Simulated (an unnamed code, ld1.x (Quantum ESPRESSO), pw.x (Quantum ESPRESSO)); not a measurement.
From atom to crystal: TM potential for S

* Element: sulfur (S)
* Generator: ld1.x (Quantum ESPRESSO) 7.5
* Type: norm-conserving Troullier–Martins (Kleinman–Bylander form)
* Functional: PBE
* Relativity: scalar-relativistic
* Frozen core: [Ne]
* Valence charge: 6
* Reference configuration: 3s2 3p4
* Partial waves: 3s (bound): rc 1.45 bohr; 3p (bound): rc 1.75 bohr; 3d channel at 0.05 Ry: rc 1.70 bohr
* Local potential: all-electron potential smoothed inside 1.30 bohr (lloc = -1)
* Core correction: a·sin(br)/r model core inside 1.50 bohr

Crystal test: fcc S in pw.x 7.5, no spin, 14³ k-points, Fermi–Dirac smearing 0.01 Ry, cutoffs 75/300 Ry. The reference is all-electron LAPW (unnamed code) with the same functional, mesh and smearing; V0 and B0 come from Birch–Murnaghan fits to the pressures at five volumes. Errors are pseudo minus all-electron; Δ is the rms difference of the E(V) curves that follow from these fits, minima aligned, over ±6 % about the mean V0. Mesh and smearing are coarse, so the numbers serve the comparison and aren't converged zero-temperature values; the lattice is a test structure that the element need not adopt.

All-electron: a0 = 3.994 Å (V0 = 15.92 Å³/atom), B0 = 76.3 GPa.

How far does the potential miss the all-electron equation of state?

mean pressure error (GPa): -0.39; a0 (Å): 3.987; a0 error (%): -0.17; B0 error (%): +0.7; Δ (meV/atom): 1.4.

| V (Å³/atom) | P all-electron (GPa) | P pseudo (GPa) |
| --- | --- | --- |
| 15.144 | 4.26 | 3.80 |
| 15.542 | 1.94 | 1.52 |
| 15.941 | -0.09 | -0.48 |
| 16.340 | -1.87 | -2.23 |
| 16.738 | -3.42 | -3.76 |

At the middle volume, how do free energy and pressure move when the wave cutoff is lowered (ecutrho kept at four times it)?

```
cutoff (Ry)  shift of F (meV/atom)  shift of P (GPa)
         34                 +125.4             -0.84
         45                  +59.0             -1.81
         60                   +4.9             -0.47
```

Input at the middle volume:

```
&control
  calculation='scf', prefix='x', pseudo_dir='./', outdir='./tmp', tstress=.true., disk_io='low'
/
&system
  ibrav=0, nat=1, ntyp=1, ecutwfc=75, ecutrho=300, nbnd=10,
  occupations='smearing', smearing='fd', degauss=0.01
/
&electrons
  conv_thr=1e-09, mixing_beta=0.4, electron_maxstep=70
/
ATOMIC_SPECIES
S 1.0 S.UPF
CELL_PARAMETERS angstrom
  0.00000000 1.99753864 1.99753864
  1.99753864 0.00000000 1.99753864
  1.99753864 1.99753864 0.00000000
ATOMIC_POSITIONS crystal
S 0.0000 0.0000 0.0000
K_POINTS automatic
14 14 14 0 0 0
```

```bash
pw.x < S.scf.in > S.scf.out
```

Lines of the output:

```
Message from routine setup:
     using ibrav=0 with symmetry is DISCOURAGED, use correct ibrav instead
     lattice parameter (alat)  =       5.3384  a.u.
     unit-cell volume          =     107.5752 (a.u.)^3
     number of electrons       =         6.00
     number of Kohn-Sham states=           10
     kinetic-energy cutoff     =      75.0000  Ry
     charge density cutoff     =     300.0000  Ry
     scf convergence threshold =      1.0E-09
     Exchange-correlation= PBE
     number of k points=   104  Fermi-Dirac smearing, width (Ry)=  0.0100
     iteration #  1     ecut=    75.00 Ry     beta= 0.40
     total energy              =     -20.43223808 Ry
     estimated scf accuracy    <       0.00088981 Ry
     iteration #  2     ecut=    75.00 Ry     beta= 0.40
     total energy              =     -20.43223568 Ry
     estimated scf accuracy    <       0.00020479 Ry
     iteration #  3     ecut=    75.00 Ry     beta= 0.40
     total energy              =     -20.43226215 Ry
     estimated scf accuracy    <       0.00000351 Ry
     iteration #  4     ecut=    75.00 Ry     beta= 0.40
     total energy              =     -20.43226288 Ry
     estimated scf accuracy    <       0.00000002 Ry
     iteration #  5     ecut=    75.00 Ry     beta= 0.40
     total energy              =     -20.43226289 Ry
     estimated scf accuracy    <          2.4E-09 Ry
     iteration #  6     ecut=    75.00 Ry     beta= 0.40
     the Fermi energy is     8.9582 ev
!    total energy              =     -20.43226290 Ry
     estimated scf accuracy    <          2.2E-10 Ry
     smearing contrib. (-TS)   =      -0.00395826 Ry
     The total energy is F=E-TS. E is the sum of the following terms:
     one-electron contribution =       4.98348063 Ry
     hartree contribution      =       0.96508723 Ry
     xc contribution           =      -4.51412573 Ry
     ewald contribution        =     -21.86274677 Ry
     convergence has been achieved in   6 iterations
          total   stress  (Ry/bohr**3)                   (kbar)     P=       -4.77
```

The run at the middle volume (104 k-points, 6 iterations) took about 7.6 s on one core of a shared host (Intel(R) Xeon(R) Gold 6455B, 64 threads, 503 GiB, load 17).
